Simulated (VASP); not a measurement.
# CuS (P-6m2) in VASP: a series of runs, part 2 of 2

VASP 6.6.1.

## (3) Single point, r2SCAN+U, collinear spin, antiferromagnetic start

File INCAR:

```
PREC = Accurate ; ENCUT = 520
EDIFF = 1E-7 ; ISMEAR = 0
SIGMA = 0.05 ; LREAL = False
LASPH = True ; NELM = 60
ALGO = Normal ; ISIF = 2
LWAVE = False ; LCHARG = False
ISPIN = 2 ; MAGMOM = 0.6 -0.6 0 0
LORBIT = 11 ; LMAXMIX = 4
LDAU = True ; LDAUTYPE = 2
LDAUL = 2 -1 ; LDAUU = 5 0
LDAUJ = 0 0 ; LDAUPRINT = 1
METAGGA = R2SCAN ; LMIXTAU = True
```

File KPOINTS:

```
regular mesh
0
Gamma
  6 3 6
```

File POSCAR:

```
CuS
1.0
    1.7177743600      2.9752724700      0.0000000000
   -5.1533230800      2.9752724700      0.0000000000
    0.0000000000      0.0000000000      3.3529253400
Cu S
2 2
Direct
    0.0000000000      0.0000000000      0.0000000000
    0.5000000000      0.5000000000      0.0000000000
    0.5000000000      0.8333333333      0.5000000000
    0.0000000000      0.3333333333      0.5000000000
```

Potentials or basis: VASP PAW PBE potentials, release 64 (Cu, S).

Started as:

```bash
> cat potpaw_PBE.64/Cu/POTCAR potpaw_PBE.64/S/POTCAR > POTCAR
> mpirun -np 1 vasp_std > vasp.out
```

OUTCAR:

```text
PREC = Accurate
   ENCUT = 520
   EDIFF = 1E-7
   ISMEAR = 0
   LREAL = False
   LASPH = True
   NELM = 60
   ISIF = 2
   ISPIN = 2
   LORBIT = 11
   METAGGA = R2SCAN

 ion  position               nearest neighbor table
   1  0.000  0.000  0.000-   4 2.60   4 2.60   3 2.60   3 2.60   3 2.60   3 2.60
   2  0.500  0.500  0.000-   3 2.60   3 2.60   4 2.60   4 2.60   4 2.60   4 2.60
   3  0.500  0.833  0.500-   2 2.60   2 2.60   1 2.60   1 2.60   1 2.60   1 2.60
   4  0.000  0.333  0.500-   1 2.60   1 2.60   2 2.60   2 2.60   2 2.60   2 2.60

[... 1496 lines left out ...]
      direct lattice vectors                 reciprocal lattice vectors
     1.717774360  2.975272470  0.000000000     0.145537159  0.252077753  0.000000000
    -5.153323080  2.975272470  0.000000000    -0.145537159  0.084025918  0.000000000
     0.000000000  0.000000000  3.352925340     0.000000000  0.000000000  0.298247023

 POSITION                                       TOTAL-FORCE (eV/Angst)
 -----------------------------------------------------------------------------------
      0.00000      0.00000      0.00000         0.005044     -0.002912      0.000000
     -1.71777      2.97527      0.00000         0.005044     -0.002912     -0.000000
     -3.43555      3.96703      1.67646        -0.005044      0.002912      0.000000
     -1.71777      0.99176      1.67646        -0.005044      0.002912      0.000000
 -----------------------------------------------------------------------------------
    total drift:                               -0.002516      0.001453      0.000000

  FREE ENERGIE OF THE ION-ELECTRON SYSTEM (eV)
  ---------------------------------------------------
  free  energy   TOTEN  =       -33.9338631475 eV

  energy  without entropy=      -33.9304032638  energy(sigma->0) =      -33.93213321

 total charge

# of ion       s       p       d       tot
------------------------------------------
    1        0.260   0.219   9.398   9.878
    2        0.260   0.219   9.398   9.878
    3        1.364   2.244   0.000   3.608
    4        1.364   2.244   0.000   3.608
--------------------------------------------------
tot          3.248   4.927  18.796  26.972

 magnetization (x)

# of ion       s       p       d       tot
------------------------------------------
    1       -0.000   0.000  -0.000  -0.000
    2        0.000  -0.000   0.000   0.000
    3        0.000   0.000   0.000   0.000
    4       -0.000  -0.000   0.000  -0.000
--------------------------------------------------
tot          0.000   0.000   0.000   0.000
```

stdout:

```text
POSCAR found type information on POSCAR CuS
 POSCAR found :  2 types and       4 ions
 scaLAPACK will be used
 -----------------------------------------------------------------------------
|                                                                             |
|                                                                             |
|     You enforced a specific xc type in the INCAR file but a different       |
|     I HOPE YOU KNOW WHAT YOU ARE DOING!                                     |
|                                                                             |
 -----------------------------------------------------------------------------

 LDA part: xc-table for (None), standard interpolation
 POSCAR, INCAR and KPOINTS ok, starting setup
 FFT: planning ... GRIDC
 FFT: planning ... GRID_SOFT
 FFT: planning ... GRID
 WAVECAR not read
 entering main loop
```

Wall time 5.1 min (1 thread of Intel Xeon 6975P-C (Granite Rapids), shared host); peak memory 0.27 GiB.

What came out:

| Quantity | Value |
| --- | --- |
| Free energy | -33.9339 eV |
| Pressure | -10.5 GPa |
| Largest force | 0.006 eV/Å |
| Band gap on the k mesh | none (metal or under the smearing width) |
| Net moment | 0.00 μB per cell |
| Valence electrons inside the program's atomic spheres | Cu 9.88; S 3.61 |

Forces in eV/Å, atoms in the order of the input:
```
Cu   0.005 -0.003  0.000
Cu   0.005 -0.003  0.000
S   -0.005  0.003  0.000
S   -0.005  0.003  0.000
```

Eigenvalues of the final occupation matrices:
```csv
site,spin,trace,eigenvalues
site 1 d,1,4.71,0.92 0.92 0.95 0.95 0.96
site 1 d,2,4.71,0.92 0.92 0.95 0.95 0.96
site 2 d,1,4.71,0.92 0.92 0.95 0.95 0.96
site 2 d,2,4.71,0.92 0.92 0.95 0.95 0.96
```

Caveat: the PAW data sets were made with another functional, which shifts forces and pressure a little. The state reached can hang on the start; a lower one may exist.

## (4) Single point, r2SCAN+U, collinear spin, zero start

File INCAR:

```
SYSTEM = CuS
ALGO     = Normal         ! electronic algorithm
EDIFF    = 1E-7           ! SCF threshold, eV
ENCUT    = 520            ! plane-wave cutoff, eV
ISIF     = 2              ! what is computed and relaxed
ISMEAR   = 0              ! smearing method
ISPIN    = 2              ! spin polarisation
LASPH    = .TRUE.         ! aspherical terms in the spheres
LCHARG   = .FALSE.        ! write CHGCAR
LDAU     = .TRUE.         ! DFT+U
LDAUJ    = 0 0          
LDAUL    = 2 -1           ! shell
LDAUPRINT= 1            
LDAUTYPE = 2            
LDAUU    = 5 0            ! U, eV
LMAXMIX  = 4              ! l up to which the mixer works
LMIXTAU  = .TRUE.       
LORBIT   = 11             ! projections on sites
LREAL    = .FALSE.        ! projectors in reciprocal space
LWAVE    = .FALSE.        ! write WAVECAR
MAGMOM   = 0 0            ! initial moments
METAGGA  = R2SCAN         ! meta-GGA
NELM     = 100            ! most SCF steps
PREC     = Accurate       ! precision mode
SIGMA    = 0.05           ! smearing width, eV
```

File KPOINTS:

```
k-points
0
G
  6 6 6
  0 0 0
```

File POSCAR:

```
CuS
1.0
    3.4355487200      0.0000000000      0.0000000000
   -1.7177743600      2.9752724700      0.0000000000
    0.0000000000      0.0000000000      3.3529253400
Cu S
1 1
Direct
    0.0000000000      0.0000000000      0.0000000000
    0.6666666667      0.3333333333      0.5000000000
```

Started as:

```bash
> cat potpaw_PBE.64/Cu/POTCAR potpaw_PBE.64/S/POTCAR > POTCAR
> mpirun -np 1 vasp_std > vasp.out
```

It took 84 s on 1 thread of Intel Xeon 6975P-C (Granite Rapids), shared host; peak memory 0.19 GiB.

It converged, with:

* Free energy: -16.9602 eV
* Pressure: -10.6 GPa
* Band gap on the k mesh: none (metal or under the smearing width)
* Net moment: 0.00 μB per cell
* Valence electrons inside the program's atomic spheres: Cu 9.88; S 3.61

Stress tensor (GPa, compression positive):
```
 -8.56   0.00   0.00
  0.00  -8.56   0.00
  0.00   0.00 -14.57
```

Levels at points of the mesh, in eV from the Fermi level:
Spin up:
```tsv
k point	band 5	band 6	band 7	band 8	band 9	band 10	band 11	band 12
(0.00, 0.00, 0.00)	-2.64	-2.64	-1.33	0.29	0.29	2.87	7.95	9.06
(0.50, 0.00, 0.00)	-2.80	-2.71	-2.44	-1.40	0.65	4.69	7.96	9.25
(0.00, 0.00, 0.50)	-3.00	-3.00	-2.63	0.64	0.64	7.43	8.02	11.23
(0.50, 0.00, 0.50)	-2.70	-2.66	-2.23	-1.86	0.54	1.81	7.03	7.94
```
Spin down:
```
           k point  band 4  band 5  band 6  band 7  band 8  band 9  band 10  band 11  band 12
(0.00, 0.00, 0.00)   -3.40   -2.64   -2.64   -1.33    0.29    0.29     2.87     7.95     9.06
(0.50, 0.00, 0.00)   -3.26   -2.80   -2.71   -2.44   -1.40    0.65     4.69     7.96     9.25
(0.00, 0.00, 0.50)   -3.15   -3.00   -3.00   -2.63    0.64    0.64     7.43     8.02    11.23
(0.50, 0.00, 0.50)   -3.68   -2.70   -2.66   -2.23   -1.86    0.54     1.81     7.03     7.94
```

Eigenvalues of the final occupation matrices:
```csv
site,spin,trace,eigenvalues
site 1 d,1,4.71,0.92 0.92 0.95 0.95 0.96
site 1 d,2,4.71,0.92 0.92 0.95 0.95 0.96
```

Caveat: the PAW data sets were made with another functional, which shifts forces and pressure a little.

## (5) The runs side by side

| spin | k mesh | supercell matrix | gap on the mesh (eV) | pressure (GPa) | moment (μB) |
| --- | --- | --- | --- | --- | --- |
| collinear, ferromagnetic start | 6 × 6 × 6 | - | none | -10.5 | 0.25 |
| collinear, antiferromagnetic start | 6 × 3 × 6 | [1, 1, 0, -1, 1, 0, 0, 0, 1] | none | -10.5 | 0.00 |
| collinear, zero start | 6 × 6 × 6 | - | none | -10.6 | 0.00 |

Alike in all rows: task single point; level r2SCAN+U; potentials or basis VASP PAW PBE potentials, release 64 (Cu, S); Cu d U = 5 eV; cell as given; cutoff (eV) 520; smearing gaussian 0.05 eV.

Every run on the cell as given and a fine mesh finds a metal.

Caveats: the PAW data sets were made with another functional, which shifts forces and pressure a little.

Total energies depend on the potentials used, so only differences within one code and one set of settings carry meaning.
